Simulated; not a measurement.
The calculation used DFT PBE, scalar-relativistic, plane waves, PAW. Settings: cutoff 420 eV, Γ-centred meshes spaced at most about 0.3 Å⁻¹, and about 0.25 Å⁻¹ or finer for metals (2π included), Gaussian smearing. No spin polarisation in the final relaxations.

All energies are static (0 K, no zero-point motion).

Two relaxed structures of BaPb₃:

A.

```
Ba Pb
1.0
     6.68359    0.00000    0.00000
    -3.34180    5.78816    0.00000
     0.00000    0.00000    3.60868
Ba Pb
1 3
Cartesian
  0.0000 0.0000 0.0000
  3.3418 0.0000 1.8043
  1.6709 2.8941 1.8043
  -1.6709 2.8941 1.8043
```

B.

```
Ba Pb
1.0
    -3.41571    3.41571    3.41571
     3.41571   -3.41571    3.41571
     3.41571    3.41571   -3.41571
Ba Pb
1 3
Direct
  0.00000 0.00000 0.00000
  0.00000 0.50000 0.50000
  0.50000 0.00000 0.50000
  0.50000 0.50000 0.00000
```

Question: Which form is favoured at zero pressure, and by what margin per atom?

Answer: A is lower, by 296 meV/atom. A has space group P6/mmm (No. 191), 34.9 Å³/atom and no gap on its mesh; B has space group Im-3m (No. 229), 39.9 Å³/atom and no gap. Counting all near atoms (those within 1.25 times the shortest distance at each site), A has Ba 14, Pb 10 and B has Ba 6, Pb 6. The denser one is the lower, and pressure would at first widen the difference. Both come from invented guesses.

Spin–orbit coupling, which can matter for Pb, is left out. Cells relaxed within their symmetry can be saddle points.

Run times: of two of the runs behind this (PBE cell relaxation; inputs of 4 atoms), the shorter took 32 s of wall time and the longer 2.5 min, on one thread of Intel Xeon Platinum 8488C (Sapphire Rapids). Launch command: `dft run input.yaml --threads 1 --pin off --max-ram 2560MiB --backend cpu --events-out ev --progress --plain --runs-dir out`. The hosts were shared, so the times are rough. The program was a development build.
